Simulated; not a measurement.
The calculation used DFT PBE, scalar-relativistic, plane waves, PAW, and for the lanthanide a 4f-in-core norm-conserving potential. All cells share a 690 eV cutoff and Γ-centred k meshes spaced at most about 0.3 Å⁻¹ (about 0.25 or finer for metals, 2π included). No spin polarisation.

Temperature and zero-point effects are left out.

Two forms of Sr4TmSi were relaxed alike.

A.

```yaml
crystal:
  lattice:
    - [5.91463, -6.29122, 0.00000]
    - [5.91463, 6.29122, 0.00000]
    - [0.00000, 0.00000, 3.91155]
  atoms:
    - { symbol: Sr, position: [0.70235, 0.70235, 0.00000] }
    - { symbol: Sr, position: [0.74886, 0.25114, 0.50000] }
    - { symbol: Sr, position: [0.25114, 0.74886, 0.50000] }
    - { symbol: Sr, position: [0.29765, 0.29765, 0.00000] }
    - { symbol: Tm, position: [0.00000, 0.00000, 0.00000] }
    - { symbol: Si, position: [0.50000, 0.50000, 0.50000] }
```

B.

```yaml
crystal:
  lattice:
    - [2.88877, 1.66783, 8.69029]
    - [-2.88877, 1.66783, 8.69029]
    - [0.00000, -3.33566, 8.69029]
  atoms:
    - { symbol: Sr, position: [0.70509, 0.70509, 0.70509] }
    - { symbol: Sr, position: [0.29491, 0.29491, 0.29491] }
    - { symbol: Sr, position: [0.88186, 0.88186, 0.88186] }
    - { symbol: Sr, position: [0.11814, 0.11814, 0.11814] }
    - { symbol: Tm, position: [0.50000, 0.50000, 0.50000] }
    - { symbol: Si, position: [0.00000, 0.00000, 0.00000] }
```

Question: Which would you expect to be lower, and how large is the difference?

Answer: B is lower, by 88 meV/atom. A has space group Cmmm (No. 65), 48.5 Å³/atom and no gap on its mesh; B has space group R-3m (No. 166), 41.9 Å³/atom and no gap. Counting Sr or Tm atoms around Si (for each partner element, those within 1.25 times its shortest distance or 1.15 times the sum of covalent radii, where it is the nearest in units of that sum or under 1.3; a plus sign parts groups by distance over the sum of covalent radii), A has Si 6 and B has Si 2+6. The denser one is the lower, and pressure would at first widen the difference. Even the lower one lies +0.17 eV/atom against the reference forms of the elements (uncorrected), so neither is stable at this level. In A, around Sr on a site of symmetry 2mm lie 2 Si at 3.09 Å, 1 Tm at 3.52 Å and 2 Sr at 3.91 Å; around Tm lie 6 Sr at 3.52–3.72 Å and 2 Tm at 3.91 Å; around Si lie 6 Sr at 3.09–3.13 Å and 2 Si at 3.91 Å; 1 more site not described. In B, Sr on its first site is surrounded by 3 Si at 3.48 Å and 6 Sr at 3.89–3.93 Å; Tm has 6 Sr at 3.57 Å; Si is surrounded by 2 Sr at 3.08 Å and 6 Sr at 3.48 Å; 1 more site not described. Both come from invented guesses.

Cells relaxed within their symmetry can be saddle points.

The lanthanide is trivalent by construction, without f bands, f moments or other valences.
